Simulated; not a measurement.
Computed properties of BN (honeycomb monolayer)

All numbers come from a PAW code. Values at 0 K without nuclear motion; spin polarisation is off, and the phase may be a hypothetical one.

BN (honeycomb monolayer), relaxed with r2SCAN. In-plane lattice: a = 2.500 Å, b = 2.500 Å, γ = 120.0°; thickness between the outer nuclei 0.00 Å. Around B lie 3 N at 1.44 Å; around N lie 3 B at 1.44 Å.

```cif
data_structure
_symmetry_space_group_name_H-M 'P 1'
_symmetry_Int_Tables_number 1
_cell_length_a 2.5001
_cell_length_b 2.5001
_cell_length_c 24.6000
_cell_angle_alpha 90.000
_cell_angle_beta 90.000
_cell_angle_gamma 120.000
_cell_volume 133.16
loop_
_atom_site_label
_atom_site_type_symbol
_atom_site_fract_x
_atom_site_fract_y
_atom_site_fract_z
_atom_site_occupancy
B1 B 0.33333 0.66667 0.33333 1
N1 N 0.66667 0.33333 0.33333 1
```
Periodic in the plane only; c spans the vacuum.

Relaxed lattice by functional, symmetry kept:
```json
{"functional": "PBE", "k mesh": "12×12×1", "a (Å)": "2.512", "thickness (Å)": "0.00"}
{"functional": "r2SCAN", "k mesh": "12×12×1", "a (Å)": "2.500", "thickness (Å)": "0.00"}
{"functional": "PBEsol", "k mesh": "12×12×1", "a (Å)": "2.504", "thickness (Å)": "0.00"}
{"functional": "LDA", "k mesh": "12×12×1", "a (Å)": "2.488", "thickness (Å)": "0.00"}
{"functional": "HSE06", "k mesh": "9×9×1", "a (Å)": "2.495", "thickness (Å)": "0.00"}
```

Gaps on the r2SCAN cell, each the least over its mesh and the special points:

| level | k mesh | gap (eV) | kind | edges | least direct gap (eV) |
| --- | --- | --- | --- | --- | --- |
| LDA | 12×12×1 | 4.58 | direct | K | 4.58 |
| PBE | 12×12×1 | 4.68 | indirect | K → Γ | 4.70 |
| r2SCAN | 12×12×1 | 5.27 | indirect | K → Γ | 5.37 |
| HSE06 | 9×9×1 | 5.67 | indirect | K → Γ | 6.11 |
| PBE0 | 9×9×1 | 6.33 | indirect | K → Γ | 6.87 |
| r2SCAN0 | 9×9×1 | 6.70 | indirect | K → Γ | 7.32 |

PBE: smearing of 0.02 eV; the others have fixed occupations.
Wave cutoffs: 420 eV, 500 eV (r2SCAN, r2SCAN0). Set aside, since their points miss a band edge that the other levels read or their mesh is too coarse: Hartree-Fock.

HSE06 gives an indirect gap of 5.67 eV, from K to Γ; the least direct gap is 6.11 eV at K.

r2SCAN covers 59 % of the step from PBE to HSE06. Direct and least gap lie within 0.04 eV at some levels, so the kind of gap isn't settled.

The meshes of the hybrids are coarse, so their gaps aren't converged to the digits shown.

Cost: 11 timed runs behind this (inputs of 2 atoms) took 1.9 to 58 s of wall time each (median 25 s), on 2 threads of AMD EPYC 7R13 (Zen 3), plus one NVIDIA H100 GPU for 8 of the runs. For example: LDA single point, 1.9 s on 2 threads; r2SCAN single point, 4.3 s on 2 threads; LDA relaxation, 11 s on one NVIDIA H100 GPU, with 2 threads; r2SCAN relaxation, 37 s on one NVIDIA H100 GPU, with 2 threads; PBE0 single point, 42 s on one NVIDIA H100 GPU, with 2 threads; HSE06 single point, 58 s on one NVIDIA H100 GPU, with 2 threads. The times give a sense of scale, and aren't a controlled comparison. The hosts were shared, so the times are rough. The program was a development build.
